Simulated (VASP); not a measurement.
## GdCu5: single point with VASP

System: GdCu5 (parent space group No. 191, strained and rattled), 12 atoms in the cell.

VASP input. INCAR
```
PREC = Accurate
GGA = PE
LASPH = .TRUE.
LREAL = .FALSE.
ADDGRID = .TRUE.
GGA_COMPAT = .FALSE.
ISYM = 0
ISMEAR = -1
SIGMA = 0.15
EDIFF = 1E-8
NELM = 150
NELMIN = 6
ALGO = Normal
ISIF = 2
IBRION = -1
NSW = 0
LMAXMIX = 6
ISPIN = 2
LORBIT = 11
MAGMOM = 7 7 0 0 0 0 0 0 0 0 0 0
ISTART = 1
ICHARG = 0
ENCUT = 479.2
NBANDS = 132
```

KPOINTS
```
mesh
0
Gamma
1 3 3
0 0 0
```

POSCAR
```
GdCu5
1.0
    -0.168487    0.000504    8.075671
     5.100118   -0.019544   -0.104429
    -2.566985    4.359847    0.052485
Gd Cu
2 10
Direct
  0.805410 0.810869 0.065021
  0.310611 0.845573 0.064575
  0.052744 0.364359 0.586211
  0.801486 0.520493 0.419668
  0.048500 0.863986 0.567492
  0.803175 0.178421 0.724953
  0.058356 0.329641 0.061233
  0.548140 0.333790 0.570448
  0.309418 0.530635 0.412631
  0.549244 0.816620 0.550046
  0.305154 0.173283 0.736619
  0.545070 0.321143 0.051801
```

Potentials (PBE.64), in the order of POSCAR: Gd Cu_pv

The WAVECAR comes from an earlier, cheaper step on the same cell.

Output, in brief

```
Pressure             : 2.52 GPa
Free energy TOTEN    : -63.3303 eV
Net moment           : 14.31 μB
Valence electrons    : 206
Irreducible k-points : 5
```

| atom | Fx (eV/Å) | Fy (eV/Å) | Fz (eV/Å) | moment (μB) |
| --- | --- | --- | --- | --- |
| Gd1 | 1.069 | 0.233 | -0.008 | 6.78 |
| Gd2 | -0.204 | 0.251 | -0.238 | 6.78 |
| Cu3 | 0.233 | -0.357 | 0.282 | 0.01 |
| Cu4 | -0.452 | -0.546 | 0.081 | 0.00 |
| Cu5 | -0.687 | -0.370 | 0.212 | 0.01 |
| Cu6 | -0.574 | 0.152 | -0.317 | 0.01 |
| Cu7 | 0.274 | 0.759 | -0.260 | 0.01 |
| Cu8 | 0.174 | -0.318 | 0.273 | 0.01 |
| Cu9 | -0.567 | -0.431 | -1.112 | 0.00 |
| Cu10 | 0.730 | 0.444 | 0.776 | 0.01 |
| Cu11 | 0.043 | -0.256 | -0.358 | 0.00 |
| Cu12 | -0.039 | 0.440 | 0.668 | 0.01 |
Site moments are counted near each atom and needn't add up to the net moment.

Stress in kB (compression positive), XX YY ZZ XY YZ ZX:
```
34.06  47.55  -5.95  2.99  3.05  26.58
```

VASP prints the stress at a fixed plane-wave basis, so it holds the Pulay stress of this cutoff.

The k-mesh is coarse, so these values belong to this mesh and can lie far from the converged ones. With an open f shell the self-consistent state may not be the lowest one.
